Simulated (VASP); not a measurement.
Input of a VASP 6.6.1 run:

INCAR

```
SYSTEM = H4C
  PREC = Accurate
  ENCUT = 520
  EDIFF = 1E-6
  ISMEAR = 0
  SIGMA = 0.01
  LREAL = .FALSE.
  LASPH = .TRUE.
  NELM = 100
  ALGO = Normal
  ISIF = 2
  LWAVE = .FALSE.
  LCHARG = .FALSE.
  GGA = PE
  NBANDS = 12
```

The input KPOINTS:

```
regular mesh
0
G
  1 1 1
  0 0 0
```

Contents of POSCAR:

```
H4C
1.0
   12.0000000000      0.0000000000      0.0000000000
    0.0000000000     12.5000000000      0.0000000000
    0.0000000000      0.0000000000     13.0000000000
C H
1 4
Direct
    0.4784921119      0.5000000000      0.4719233619
    0.4784930278      0.5000000000      0.5561667405
    0.5645363454      0.5000000000      0.4438421113
    0.4354708334      0.5715363273      0.4438415854
    0.4354708334      0.4284636727      0.4438415854
```

Potentials or basis: VASP PAW PBE potentials, release 64 (C, H).

Run with:

```sh
$ cat potpaw_PBE.64/C/POTCAR potpaw_PBE.64/H/POTCAR > POTCAR
$ mpirun -np 1 vasp_gam > vasp.out
```

Question: What does it give for the largest force?

Answer: 0.024 eV/Å.

Question: What does it give for the gap between the frontier levels?

Answer: 8.91 eV.

Forces in eV/Å, atoms in the order of the input:
```
C    0.000  0.000  0.000
H    0.000  0.000  0.024
H    0.023  0.000 -0.008
H   -0.012  0.020 -0.008
H   -0.012 -0.020 -0.008
```

Expect the measured gap to be larger: semilocal functionals such as PBE lack the derivative discontinuity.

Run time: the PBE single point behind this (5 atoms in its input) took 3.4 min (wall time) on one MPI rank of Intel Xeon Platinum 8488C (Sapphire Rapids). The host was shared with other jobs.
